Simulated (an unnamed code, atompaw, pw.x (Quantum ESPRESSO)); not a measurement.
## nickel (Ni): does the PAW (atompaw) potential hold in the solid?

```
Element                 : Ni
Generator               : atompaw 4.2.0.5
Type                    : PAW
Functional              : PBE
Relativity              : scalar-relativistic
Frozen core             : [Ar]
Valence charge          : 10
Reference configuration : 3d8 4s2 4p0
Partial waves           : 4s (bound): rc 2.35 bohr; 4s channel at 3.2 Ry: rc 2.35 bohr; 4p (bound, empty): rc 3.00 bohr; 4p channel at 0.7 Ry: rc 3.00 bohr; 3d (bound): rc 1.80 bohr; 3d channel at -0.25 Ry: rc 1.80 bohr
Local potential         : vpsmatchnc scheme with l = 3 at 0 Ry, radius 2.75 bohr
Core correction         : smooth core density matched at 2.65 bohr
Augmentation charge     : besselshape compensation charge, radius 2.75 bohr; PAW radius 3.00 bohr; waves and projectors: custom polynom2 7 10 vanderbiltortho
```

Atomic tests: cutoffs needed: 25 Ry and 140 Ry (the cutoffs (Ry, on a coarse ladder) from which the occupation-weighted sum of valence levels, in a spherical-Bessel basis at the reference potential, stays within 10 and 1 mRy of its value at 400 Ry); ghost test: no extra level below or beside the all-electron valence levels (s, p, d, f tested) (spherical-Bessel basis up to 400 Ry, 20 bohr box); lowest eigenvalue of the overlap operator: 0.29 (s channel).

Crystal test: bcc Ni in pw.x 7.5, no spin, 16³ k-points, Fermi–Dirac smearing 0.01 Ry, cutoffs 170/900 Ry. The reference is all-electron LAPW (unnamed code) with the same functional, mesh and smearing; V0 and B0 come from Birch–Murnaghan fits to the pressures at five volumes. Errors are pseudo minus all-electron; Δ is the rms difference of the E(V) curves that follow from these fits, minima aligned, over ±6 % about the mean V0. Mesh and smearing are coarse, so the numbers serve the comparison and aren't converged zero-temperature values; the lattice is a test structure that the element need not adopt. Spin polarisation and strong correlation are left out, which matters for this element.

All-electron: a0 = 2.798 Å (V0 = 10.96 Å³/atom), B0 = 193.3 GPa.

Q: How far does the potential miss the all-electron equation of state?

A: mean pressure error (GPa): -5.32; a0 (Å): 2.771; a0 error (%): -0.96; B0 error (%): +3.5; Δ (meV/atom): 13.4. The largest radius (3.00 bohr) exceeds half the bond length (2.29 bohr), so the spheres overlap, which is one possible source of error among others. This is a poor potential for the solid.

```json
{"V (Å³/atom)": "10.434", "P all-electron (GPa)": "10.64", "P pseudo (GPa)": "4.20"}
{"V (Å³/atom)": "10.708", "P all-electron (GPa)": "4.67", "P pseudo (GPa)": "-1.21"}
{"V (Å³/atom)": "10.983", "P all-electron (GPa)": "-0.48", "P pseudo (GPa)": "-5.78"}
{"V (Å³/atom)": "11.258", "P all-electron (GPa)": "-4.92", "P pseudo (GPa)": "-9.67"}
{"V (Å³/atom)": "11.532", "P all-electron (GPa)": "-8.74", "P pseudo (GPa)": "-12.98"}
```

Q: At the middle volume, how do free energy and pressure move when the wave cutoff is lowered (ecutrho held at 900 Ry)?

A:

```tsv
cutoff (Ry)	shift of F (meV/atom)	shift of P (GPa)
76	+44.4	+0.32
102	+35.7	-0.08
136	+12.6	+0.41
```

The run at the middle volume (145 k-points, 10 iterations) took about 65 s on one core of a shared host (Intel(R) Xeon(R) Platinum 8488C, 192 threads, 744 GiB, load 68).
